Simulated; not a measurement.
## What DFT gives for CaNi$_{2}$P$_{2}$

```yaml
crystal:
  lattice:
    - [0.00000, 3.94912, 0.00000]
    - [3.94912, 0.00000, 0.00000]
    - [1.97456, 1.97456, -4.80337]
  atoms:
    - { symbol: Ca, position: [0.00000, 0.00000, 0.00000] }
    - { symbol: P, position: [0.37500, 0.37500, 0.25000] }
    - { symbol: P, position: [0.62500, 0.62500, 0.75000] }
    - { symbol: Ni, position: [0.75000, 0.25000, 0.50000] }
    - { symbol: Ni, position: [0.25000, 0.75000, 0.50000] }
```

Level: PBE, no spin polarisation; 420 eV; 9×9×9 Γ-centred mesh; cold occupations (width 0.2561 eV); the program, fixed geometry.

Task: Is it stable against the elements?

Result: -0.86 eV an atom against the elements' usual phases (free molecules for gases, crystals otherwise, with no correction for O₂ or N₂), so it is bound against them; other compounds may still compete. Relaxing would lower it.

Task: What happens at the Fermi level?

Result: It is a metal, with about 3 states/eV a cell as the mean within 0.25 eV of the Fermi level, mostly Ni d (58 %) and P p (28 %).

Task: Where is the largest force?

Result: The largest is on P2 (and as large on other atoms): 0.14 eV/Å, components (0.00, 0.00, -0.14). It makes 59° with the line to a nearest neighbour, Ni4 at 2.31 Å.

Task: How is the charge shared?

Result: Bader charges in e: Ca +1.35, Ni +0.02, P -0.69. In the mean Ca gives up most and P takes most.

Origin: a known structure type with other elements, at an estimated volume, so it need not be a known compound. Caveats: no spin polarisation, so a magnetic state may lie lower; wide smearing.

The run behind this (5 atoms in its input) took 49 s on one thread (processor not recorded). The program was a development build.
